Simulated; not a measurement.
Notes on LaPt₂

```yaml
crystal:
  lattice:
    - [0.00000, 3.99282, 3.99282]
    - [3.99282, 0.00000, 3.99282]
    - [3.99282, 3.99282, 0.00000]
  atoms:
    - { symbol: La, position: [0.00000, 0.00000, 0.00000] }
    - { symbol: La, position: [0.25000, 0.25000, 0.25000] }
    - { symbol: Pt, position: [0.62500, 0.62500, 0.62500] }
    - { symbol: Pt, position: [0.12500, 0.62500, 0.62500] }
    - { symbol: Pt, position: [0.62500, 0.62500, 0.12500] }
    - { symbol: Pt, position: [0.62500, 0.12500, 0.62500] }
```

Level: a composed functional ({exchange: b88, correlation: lyp}), no spin polarisation; 420 eV; 7×7×7 Γ-centred mesh; fermi-dirac occupations (width 0.0597 eV); the program, fixed geometry.

Task: What do density and ELF say about some of the short contacts?

Result: Pt–Pt at 2.82 Å: least valence density 0.35 e/Å³ and ELF 0.31 there. La–Pt at 3.31 Å: least valence density 0.16 e/Å³ and ELF 0.13 there. La–La at 3.46 Å: least valence density 0.09 e/Å³ and ELF 0.04 there. These are pseudo-fields; inside the PAW spheres they differ from the all-electron ones.

Task: Metal or insulator?

Result: It is a metal, with about 2.2 states/eV a cell as the mean within 0.25 eV of the Fermi level, mostly Pt d (36 %), La d (32 %) and La s (12 %).

Task: What does the stress say?

Result: The pressure is 2.0 GPa (compression positive), so with the atoms held at these fractions the cell would first expand.

Task: How is the charge shared?

Result: Bader charges in e: La +1.46, Pt -0.73. In the mean La gives up most and Pt takes most.

Origin: a known structure type with other elements, at an estimated volume, so it need not be a known compound. Caveats: forces of this functional can be a tenth off on these datasets; f levels without a U or exact exchange are poorly placed.

Run time: the run behind this (6 atoms in its input) needed 50 s of wall time on one thread (processor not recorded). The program was a development build.
